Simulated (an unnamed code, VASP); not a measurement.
**Two plane-wave programs on BaS**

File INCAR:

```
PREC = Accurate ; ENCUT = 600
EDIFF = 1E-6 ; ISMEAR = 0
SIGMA = 0.1 ; LREAL = False
LASPH = True ; NELM = 60
ALGO = Normal ; ISIF = 3
LWAVE = False ; LCHARG = False
GGA = PE ; IBRION = 2
NSW = 90 ; EDIFFG = -0.04
```

File KPOINTS:

```
regular mesh
0
Gamma
  6 6 6
```

POSCAR

```
BaS
1.0
    5.1668286700      0.0000000000      0.0000000000
   -2.5834143300      4.4746048800      0.0000000000
    0.0000000000      0.0000000000      3.4098210200
Ba S
1 1
Direct
    0.0000000000      0.0000000000      0.5000000000
    0.6666666700      0.3333333300      0.0000000000
```

Input for the unnamed code:

```yaml
crystal:
  lattice:
    - [5.16682867, 0.0, 0.0]
    - [-2.58341433, 4.47460488, 0.0]
    - [0.0, 0.0, 3.40982102]
  atoms:
    - { symbol: Ba, position: [0.0, 0.0, 0.5] }
    - { symbol: S, position: [0.66666667, 0.33333333, 0.0] }
basis:
  ecutwfc: 420
kpoints:
  mp_grid: { grid: [6, 6, 6] }
hamiltonian:
  xc: pbe
scf:
  occupations: { method: gaussian, width: 0.1 }
  lower_state_search: "off"
output:
  forces: true
  stress: true
  eigenvalues: true
relax:
  adjacent_minimum: "off"
  f_tol: 0.04
  max_steps: 70
  cell: { stress_tol: 0.4 }
```

Alike in both runs: task relaxation of cell and atoms; functional PBE; k mesh 6 × 6 × 6; occupations gaussian, width 0.1 eV; no spin polarisation.

|  | VASP | unnamed code |
| --- | --- | --- |
| version | VASP 6.6.1 | unnamed code |
| potentials or method | VASP PAW PBE potentials, release 64 (Ba_sv, S) | scalar-relativistic, plane waves, PAW |
| plane-wave cutoff (eV) | 600 | 420 |
| valence electrons in the cell | 16 | 16 |

```tsv
	VASP	unnamed code	unnamed code less VASP
gap on the k mesh at the Fermi level, each at its own relaxed structure (eV)	1.99	2.03	+0.037
relaxed volume (Å³/atom)	33.32	32.76	-0.557
relaxed cell length with the largest relative difference (Å)	4.001	3.966	-0.0351
energy change over the relaxation (meV/atom)	-639	-653	-13.3
```

Caveats: the volume moved by over 15 % (VASP); spin-orbit coupling is left out, which moves the levels of the heavy elements. A k mesh can miss the band edges.

Time and hardware:

- unnamed code: 19 s of wall time on 1 thread of an Arm Neoverse V2, started by `dft run input.yaml --threads 1 --pin off --max-ram 2048MiB --backend cpu --events-out ev --progress --plain --runs-dir out`.

Each time is that of a single run on a host shared with other jobs, which can slow it. The unnamed code's time covers its whole relaxation, of 6 steps. The unnamed code was a development build.
